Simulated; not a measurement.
**Relaxing palladium (dhcp)**

Level of theory: DFT, revPBE, plane waves (420 eV) with PAW, scalar-relativistic. The PAW files were generated under PBE, with cores re-solved for the functional.

k-point mesh 13×13×4, Fermi-Dirac smearing 0.05 eV, starting moments 0.50 ×2, -0.50 ×2 μB. Cell and atoms relax.

Starting structure:

```yaml
crystal:
  lattice:
    - [2.7505001182, 0.0, 0.0]
    - [-1.3752500591, 2.3820029755, 0.0]
    - [0.0, 0.0, 8.9831333861]
  atoms:
    - { symbol: Pd, position: [0.0, 0.0, 0.0], spin: 0.5 }
    - { symbol: Pd, position: [0.0, 0.0, 0.5], spin: 0.5 }
    - { symbol: Pd, position: [0.3333333333, 0.6666666667, 0.25], spin: -0.5 }
    - { symbol: Pd, position: [0.6666666667, 0.3333333333, 0.75], spin: -0.5 }
hamiltonian:
  xc: revpbe
  pseudopotentials:
    kind: paw
    paw:
      Pd: "pseudopotentials/Pd.paw"
basis:
  ecutwfc: 420
  fft_grid_basis: typed
kpoints:
  mp_grid: { grid: [13, 13, 4], shift: [0, 0, 0] }
magnetization:
  spin_polarized: true
scf:
  occupations: { method: fermi_dirac, width: 0.05 }
relax:
  max_steps: 60
  f_tol: 0.01
  cell: {}
```

Problem. The pressure at the start is 11.5 GPa. By how much does the volume change?

Solution. From 14.71 to 15.68 Å³ per atom, 6.6 %. The final cell has a = 2.798 Å, c = 9.253 Å (c/a = 3.308).

Problem. How much energy does the relaxation gain?

Solution. 32.8 meV per atom.

Problem. Which magnetic state does it end in?

Solution. non-magnetic.

Time and hardware: the revPBE relaxation behind this (4 atoms in its input) needed 75 s on 2 threads of Arm Neoverse V1. The command was `dft run input.yaml --threads 2 --pin off --max-ram 5120MiB --backend cpu --events-out ev --progress --plain --runs-dir out`. The host was shared, and the program was a development build.
